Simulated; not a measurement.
# What DFT gives for KAs$_{4}$IO$_{6}$

```xyz
12
Lattice="5.4739 0.0022 0.0080 -2.7351 4.7367 -0.0075 0.0136 -0.0070 9.3418" Properties=species:S:1:pos:R:3 pbc="T T T"
K     5.4745    0.0058    4.6703
As    0.0168    3.1451    1.9370
As    2.7506    1.5897    1.9205
As    0.0132    3.1558    7.3658
As    2.7250    1.5904    7.4416
O     2.7397    0.0069    2.9765
O     1.3572    2.3892    2.9869
O    -1.3501    2.3748    2.9726
O     4.1039    2.3809    6.3672
O     1.3405    2.3850    6.4126
O     2.7344    0.0124    6.3989
I     0.0300    0.0224    9.3185
```

The numbers come from plane-wave PAW DFT: LDA, no spin polarisation, 420 eV, 4×4×2 Γ-centred k points, fermi-dirac occupations (width 0.1 eV). Nothing was relaxed.

**Question.** Is there a gap, and of what kind?

**Answer.** The gap is 2.00 eV, indirect (the least direct gap found is 2.40 eV).

**Question.** Which orbitals make up the band edges?

**Answer.** Within 0.7 eV of the edges, the states project mainly on I p (52 %) and O p (28 %) below the gap and on As p (56 %), O p (15 %) and O s (13 %) above it.

**Question.** What is the formation energy?

**Answer.** -1.38 eV an atom against the elements' usual phases (free molecules for gases, crystals otherwise, with no correction for O₂ or N₂), so it is bound against them; other compounds may still compete. Relaxing would lower it.

**Question.** What does the stress say?

**Answer.** The pressure is -9.4 GPa (compression positive), so with the atoms held at these fractions the cell would first shrink; the forces are large, so a full relaxation may end otherwise. The principal stresses -10.6, -9.8, -7.8 GPa differ, so its shape would change too.

Origin: a cell with some sites substituted, so it need not be a known compound. Caveats: no spin-orbit coupling, which can shift this gap by tenths of an eV; atoms or cell far from equilibrium.

Timing: the run behind this (12 atoms in its input) needed 40 s on 2 threads (processor not recorded). Command: `dft run input.yaml --threads 2 --pin off --max-ram 2560MiB --backend cpu --events-out ev --progress --plain --runs-dir out`. The program was a development build.
